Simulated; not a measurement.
## Energy ranking of HClF₂ structures

All numbers below come from an electronic-structure code, DFT PBE+D3(BJ), scalar-relativistic, plane waves, PAW. Settings: cutoff 420 eV, Γ-centred meshes spaced at most about 0.3 Å⁻¹, and about 0.25 Å⁻¹ or finer for metals (2π included), Gaussian smearing. Spin is collinear in cells that carry moments; the others ran without spin or lost their moments.

Energies over the elements count from the elements' standard structures at the same level (Cl₂, F₂, H₂ as molecules), with no fitted energy shifts.

These are static total energies at zero pressure. Larger cells and other orderings weren't all tried, so the list isn't exhaustive. Kohn–Sham gaps at this level usually fall short of measured ones. A magnetic state wasn't ruled out in cells without spin, among them Pmmm, P-6m2, P4/mmm at 20.9 Å³/atom. With hydrogen, zero-point motion can shift formation energies by some tens of meV/atom. Another magnetic order may lie lower.

Invented guesses were relaxed alike, and ends that match in structure, energy and magnetic state were merged. ΔE counts from the first row. Coordination counts F atoms around Cl and H (those within 1.25 times the shortest such distance or 1.15 times the sum of covalent radii; a plus sign parts nearer from farther groups; the shortest distance is added where it is long for a bond). The ends were matched against large subsets of the Crystallography Open Database and the Materials Project, so a missing match doesn't prove that a structure is unreported.

```
#           reached from  type and space group  atoms  Å³/atom                       coordination  ΔE (meV/atom)  gap on mesh (eV)           moments  in databases                                            checks
1            random cell      P6/mmm (No. 191)      4     18.8               H 2, Cl 2 from 1.9 Å              0              1.19              none      no match  imaginary modes on a 2×2×1 q mesh (to 895i cm⁻¹)
2     CuPdO2 type (Pmmm)         Pmmm (No. 47)      4     13.5  H 4 from 1.5 Å, Cl 4+8 from 3.0 Å            513              0.00              none      no match                                                 -
3   TaPbSe2 type (P-6m2)       P-6m2 (No. 187)      4     11.6    H 6 from 2.0 Å, Cl 2 from 1.9 Å            728              0.00              none      no match                                                 -
4   CuNiSb2 type (P-3m1)       P-3m1 (No. 164)      4     11.2    H 6 from 2.5 Å, Cl 6 from 2.5 Å            836              0.00  parallel, 0.6 μB      no match                                                 -
5  TbErTe2 type (P4/mmm)      P4/mmm (No. 123)      4     20.9               H 2 from 1.7 Å, Cl 2            859              0.00              none      no match                                                 -
6  MnAl2Co type (P4/mmm)      P4/mmm (No. 123)      4     11.8    H 8 from 2.0 Å, Cl 8 from 3.3 Å            994              0.00  parallel, 0.4 μB      no match                                                 -
7            random cell      P4/mmm (No. 123)      4     16.2    H 4 from 2.1 Å, Cl 4 from 2.1 Å           1009              0.00  parallel, 0.4 μB      no match                                                 -
```

The lowest: Space group P6/mmm (No. 191), hexagonal, a = 3.790 Å, c = 6.054 Å. H is surrounded by 2 F at 1.13 Å; around Cl lie 2 F at 1.89 Å; F is surrounded by 1 H at 1.13 Å and 1 Cl at 1.89 Å. Its energy over the elements is −0.767 eV/atom. It lies below the elements, which doesn't yet make it stable against other compounds or structures. An observed structure of this formula, if there is one, may be missing.

```cif
data_structure
_symmetry_space_group_name_H-M 'P6/mmm'
_symmetry_Int_Tables_number 191
_cell_length_a 3.7898
_cell_length_b 3.7898
_cell_length_c 6.0538
_cell_angle_alpha 90.000
_cell_angle_beta 90.000
_cell_angle_gamma 120.000
_cell_volume 75.30
loop_
_atom_site_label
_atom_site_type_symbol
_atom_site_symmetry_multiplicity
_atom_site_Wyckoff_symbol
_atom_site_fract_x
_atom_site_fract_y
_atom_site_fract_z
_atom_site_occupancy
H1 H 1 b 0.00000 0.00000 0.50000 1
Cl1 Cl 1 a 0.00000 0.00000 0.00000 1
F1 F 2 e 0.00000 0.00000 0.31281 1
```

The second: Space group Pmmm (No. 47), orthorhombic, a = 2.156 Å, b = 3.592 Å, c = 6.971 Å. H is surrounded by 4 F at 1.54 Å (long contacts); Cl is surrounded by 2 Cl at 2.16 Å; around F lie 2 H at 1.54 Å (long contacts). Counting F atoms around Cl and H, the first has H 2, Cl 2 from 1.9 Å and the second has H 4 from 1.5 Å, Cl 4+8 from 3.0 Å. The second holds Cl–Cl chains (shortest 2.16 Å); in the first the shortest Cl–Cl distance is 3.79 Å. Cells relaxed within their symmetry can be saddle points.

```
H Cl F
1.0
     2.15566    0.00000    0.00000
     0.00000    3.59199    0.00000
     0.00000    0.00000    6.97142
H Cl F
1 1 2
Direct
  0.00000 0.00000 0.00000
  0.50000 0.50000 0.50000
  0.50000 0.00000 0.84311
  0.50000 0.00000 0.15688
```

Some candidate types were left out of the draw beforehand, so a known form may be missing.
